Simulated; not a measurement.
The calculation used DFT PBE, scalar-relativistic, plane waves, PAW. All cells share a 420 eV cutoff and Γ-centred k meshes spaced about 0.3 Å⁻¹ or finer (0.25 for metals, 2π included). No spin polarisation.

Formation energies are uncorrected and refer to the elements' standard structures at the same level (O₂ as a molecule).

Temperature and zero-point effects are left out. Kohn–Sham gaps at this level usually fall short of measured ones.

The competitors are the elements and 11 reference phases of this chemical system (from databases or known types, among them In2O, In2O3, InO, InO2, Zn3In, Zn3In2O6, Zn5O12, ZnIn2O4), relaxed at the same level; other known phases may be missing.

**Question.** Suggest a crystal containing Zn, In and O that lies within 0.1 eV/atom of the hull of database phases or under it, with a gap near 1.2 eV.

**Answer.** ZnIn₂O₄, space group Fd-3m (No. 227), at -1.488 eV/atom against the elements, with a gap of 1.19 eV on its mesh. Zn has 4 O at 2.05 Å; In has 6 O at 2.21 Å; around O lie 1 Zn at 2.05 Å and 3 In at 2.21 Å.

```xyz
14
Lattice="0.0000 4.5216 4.5216 4.5216 0.0000 4.5216 4.5216 4.5216 0.0000" Properties=species:S:1:pos:R:3 pbc="T T T"
Zn    4.5216    4.5216    4.5216
Zn    6.7824    6.7824    6.7824
In    1.1304    1.1304    1.1304
In    3.3912    1.1304    3.3912
In    1.1304    3.3912    3.3912
In    3.3912    3.3912    1.1304
O     3.3361    5.7072    5.7072
O     5.7072    5.7072    3.3361
O     5.7072    3.3361    5.7072
O     3.3361    3.3361    3.3361
O     5.5969    7.9680    5.5969
O     5.5969    5.5969    7.9680
O     7.9680    7.9680    7.9680
O     7.9680    5.5969    5.5969
```

The lowest competing mixture:

```json
{"phase": "In2O3", "space group": "Ia-3 (No. 206)", "source": "Materials Project", "share of atoms": "0.7143", "ΔE_f (eV/atom)": "-1.556"}
{"phase": "ZnO", "space group": "P6_3mc (No. 186)", "source": "COD", "share of atoms": "0.2857", "ΔE_f (eV/atom)": "-1.424"}
```

The candidate lies 30 meV/atom above it (31 meV/atom from unrounded values). The same end was reached from a Materials Project cell. That margin is within the range where metastable phases are often made. Phonons aren't part of this comparison. It has the spinel type. Other answers may fit too; this one was computed.
